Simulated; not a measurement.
A free-standing chair-type functionalised monolayer of SiGeHF at its r2SCAN geometry, run at 3 levels of theory. Values at 0 K without nuclear motion; spin polarisation is off, and the phase may be a hypothetical one.

The r2SCAN input:
```yaml
crystal:
  lattice:
    - [4.0001167431, 0.0, 0.0]
    - [-2.0000583716, 3.4642027176, 0.0]
    - [0.0, 0.0, 31.3048]
  atoms:
    - { symbol: Si, position: [0.3333333333, 0.6666666667, 0.3303643737] }
    - { symbol: Ge, position: [0.6666666667, 0.3333333333, 0.3091835304] }
    - { symbol: H, position: [0.3333333333, 0.6666666667, 0.3781438091] }
    - { symbol: F, position: [0.6666666667, 0.3333333333, 0.2536883945] }
  periodic: [true, true, false]
kpoints:
  mp_grid: { grid: [12, 12, 1] }
  band_path:
    path: [[0.0, 0.0, 0.0], [0.5, 0.0, 0.0], [0.3333333333, 0.3333333333, 0.0]]
    npoints: 1
hamiltonian:
  xc: r2scan
scf:
  occupations: { method: fixed }
  n_extra_bands: 5
output:
  forces: true
  stress: true
  eigenvalues: true
```

Main results, then, where recorded, the levels near the gap in eV from the Fermi energy (columns number the bands from 0), one row a point of the path (Γ, M, K):
```
Crystal: 4 atoms, lattice volume = 433.797 Å³
Symmetry: 6 space group operations
Space group: P3m1 (ITA 156)
```
```
Basis set: ecut = 500 eV, 11089 PW (Γ)
k-points: 19 of 144 (time reversal used)
SCF converged after 8 iterations
Free energy (F): -5767.429183 eV
Fermi energy:    -6.408331 eV
--- Forces (eV/Å), atoms counted from 1 ---
  atom   1  Si      0.00000      0.00000      0.00186
  atom   2  Ge      0.00000      0.00000    -0.00781
  atom   3  H       0.00000      0.00000    -0.00029
  atom   4  F       0.00000      0.00000      0.00623
--- 2D stress c σ (N/m, compression-positive) ---
       -0.001242       0.000000       0.000000
        0.000000      -0.001242       0.000000
        0.000000       0.000000       0.000000
  P = ½ c Tr σ = -0.0012 N/m
```
```tsv
band_10	band_11	band_12	band_13	band_14	band_15
-3.811	0.000	0.000	1.611	4.081	4.259
-4.083	-2.818	-1.346	2.192	3.675	5.833
-4.317	-2.695	-2.678	4.094	5.337	6.067
```

The r2SCAN gap is direct at Γ: 1.61 eV.

**Question.** Another run on the same cell gave
```
Basis set: ecut = 420 eV, 8529 PW (Γ)
k-points: 7 of 36 (time reversal used)
hybrid outer 1: dexx = +1.007e-2 eV, tail = 4.64e-5 eV
hybrid outer 2: dexx = +4.943e-7 eV, tail = 2.05e-8 eV, Δε = 3.49e-3 eV, ΔF = 5.67e-3 eV/Å
hybrid SCF converged: 2 outer / 12 inner (+5 warm-up)
Free energy (F): -5755.932534 eV
Fermi energy:    -6.747458 eV
--- Forces (eV/Å), atoms counted from 1 ---
  atom   1  Si      0.00000      0.00000      0.03794
  atom   2  Ge      0.00000      0.00000    -0.11218
  atom   3  H       0.00000      0.00000      0.00953
  atom   4  F       0.00000      0.00000      0.06464
--- 2D stress c σ (N/m, compression-positive) ---
        0.196534       0.000000       0.000000
        0.000000       0.196534       0.000000
        0.000000       0.000000       0.000000
  P = ½ c Tr σ = 0.1965 N/m
```
```tsv
band_10	band_11	band_12	band_13	band_14	band_15
-4.144	0.000	0.000	2.132	4.301	4.872
-4.841	-3.172	-1.434	2.671	4.205	6.303
-4.997	-3.004	-2.999	4.668	5.767	6.615
```
Which level of theory gave it?

**Answer.** It is HSE06, judged by the exchange loop and the size of the gap (a near hybrid could fit too), on 6×6×1; the blocks that differ from the first input, but for the band path:
```yaml
kpoints:
  mp_grid: { grid: [6, 6, 1] }
hamiltonian:
  xc: hse06
```
The HSE06 gap is direct at Γ: 2.13 eV. The mean stress, +0.2 N/m, is small, and the program warns that its thresholds are loose for a hybrid's stress.

PBE0. Against the first input these blocks differ (the band path and keys that only write files left aside):
```yaml
kpoints:
  mp_grid: { grid: [6, 6, 1] }
hamiltonian:
  xc: pbe0
```

```
Basis set: ecut = 420 eV, 8529 PW (Γ)
k-points: 7 of 36 (time reversal used)
Exchange kernel: α = 0.2500, full range, Wigner–Seitz truncation, v(0) = 21249.5924 eV·Å³, q-mesh 6×6×1
hybrid outer 1: dexx = +1.423e-2 eV, tail = 5.97e-5 eV
hybrid outer 2: dexx = +1.259e-6 eV, tail = 3.31e-8 eV, Δε = 3.05e-3 eV, ΔF = 4.74e-3 eV/Å
hybrid SCF converged: 2 outer / 13 inner (+5 warm-up)
Free energy (F): -5756.217637 eV
Fermi energy:    -7.088042 eV
--- Forces (eV/Å), atoms counted from 1 ---
  atom   1  Si      0.00000      0.00000      0.03456
  atom   2  Ge      0.00000      0.00000    -0.10220
  atom   3  H       0.00000      0.00000      0.00613
  atom   4  F       0.00000      0.00000      0.06157
--- 2D stress c σ (N/m, compression-positive) ---
        0.132113       0.000000       0.000000
        0.000000       0.132113       0.000000
        0.000000       0.000000       0.000000
  P = ½ c Tr σ = 0.1321 N/m
```
```tsv
band_10	band_11	band_12	band_13	band_14	band_15
-4.207	0.000	0.000	2.784	4.943	5.566
-4.909	-3.235	-1.463	3.341	4.909	7.008
-5.071	-3.071	-3.065	5.377	6.467	7.330
```

The PBE0 gap is direct at Γ: 2.78 eV. The mean stress, +0.1 N/m, is small, and the program warns that its thresholds are loose for a hybrid's stress.

The hybrids run on coarser meshes, which limits their stresses and small splittings of levels.

Totals of different functionals can't be compared.

Spin-orbit coupling is left out.

For some runs the program warns that the potential is rough where the density is thin, which bears on empty states near the vacuum.

Wall-clock times with 4 atoms in the input: PBE band structure, 8.2 s; r2SCAN single point, 16 s; r2SCAN relaxation, 33 s; PBE relaxation, 48 s; PBE0 single point, 3.4 min; HSE06 single point, 4.1 min. They ran on 4 threads of Arm Neoverse V1. Launch command: `dft run input.yaml --threads 4 --pin off --max-ram 5529MiB --backend cpu --events-out ev --progress --plain --runs-dir out`. The times give a sense of scale, and aren't a controlled comparison. The hosts were shared, and the program was a development build.
